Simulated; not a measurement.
Method: DFT PBE, scalar-relativistic, plane waves, PAW. All cells share a 420 eV cutoff and Γ-centred k meshes spaced about 0.3 Å⁻¹ or finer (0.25 for metals, 2π included). No spin polarisation.

Temperature and zero-point effects are left out.

Compare these two cells of TeMo2, each relaxed at this level.

A. Space group I4/mmm (No. 139), tetragonal, a = 3.261 Å, c = 9.930 Å. Around Te lie 8 Mo at 2.86 Å, 4 Te at 3.26 Å and 2 Mo at 3.26 Å; Mo has 4 Mo at 2.79 Å, 4 Te at 2.86 Å, 5 Mo at 3.26–3.40 Å and 1 Te at 3.26 Å.

B. Space group P-3m1 (No. 164), trigonal, a = 3.225 Å, c = 6.438 Å. Around Te lie 6 Mo at 3.01 Å and 6 Te at 3.23 Å; Mo is surrounded by 3 Mo at 2.53 Å, 3 Te at 3.01 Å and 6 Mo at 3.23 Å.

Task: Which form is favoured at zero pressure, and by what margin per atom?

Result: They are level within the accuracy (under 1 meV/atom apart). A has the MoSi2 (C11b) type, space group I4/mmm (No. 139), 17.6 Å³/atom and no gap on its mesh; B has space group P-3m1 (No. 164), 19.3 Å³/atom and no gap. Counting Te atoms around Mo (those within 1.25 times the shortest such distance or 1.15 times the sum of covalent radii; a plus sign parts nearer from farther groups), A has Mo 4+1 and B has Mo 3. Even the lower one lies +0.41 eV/atom against the reference forms of the elements (uncorrected), so neither is stable at this level. Both come from trial cells of a structure search, whose lowest cell (Pmn2_1, 19.8 Å³/atom) lies 140 meV/atom below the lower of the two.

For metals, differences of a few meV/atom aren't resolved. Spin–orbit coupling, which can matter for Te, is left out. Trial moments fell under 0.15 μB along the way in I4/mmm and P-3m1; another start might hold them. Cells relaxed within their symmetry can be saddle points. Some types were kept out of the candidates beforehand, so the set may lack a known form.

The near-degeneracy of the two cells probably reflects a trade between different bonding patterns rather than any structural likeness. B concentrates its metal bonding in three short Mo–Mo contacts at 2.53 Å and leaves the Mo–Te contacts long, at 3.01 Å. A has shorter Mo–Te contacts at 2.86 Å and spreads its Mo–Mo bonding over more, longer distances. Since A is also the denser, moderate compression should favour it over B.

Neither arrangement makes up for what the elements lose. Forming so metal-rich a telluride disrupts the strong d–d bonding of bcc Mo, while the large Te atoms and the modest electronegativity difference offer little ionic or covalent return. This fits the known chemistry, in which Mo and Te form MoTe2 and the cluster compound Mo3Te4 rather than a phase this rich in metal. The Pmn2_1 cell lowers the energy but still lies above the elements, so the tie between A and B doesn't identify a ground state for this composition.

Wall times, where recorded: PBE single point (2 runs, 3 atoms), 7.5 to 18 s each on one thread; PBE cell relaxation (3 runs, 3 to 6 atoms), 34 s to 3 min each on 1 to 4 threads. They ran on Arm Neoverse V1. Launch command of the longest: `dft run input.yaml --threads 1 --pin off --max-ram 2560MiB --backend cpu --events-out ev --progress --plain --runs-dir out`. Each time covers all that its run computed. The hosts were shared, and the program was a development build.
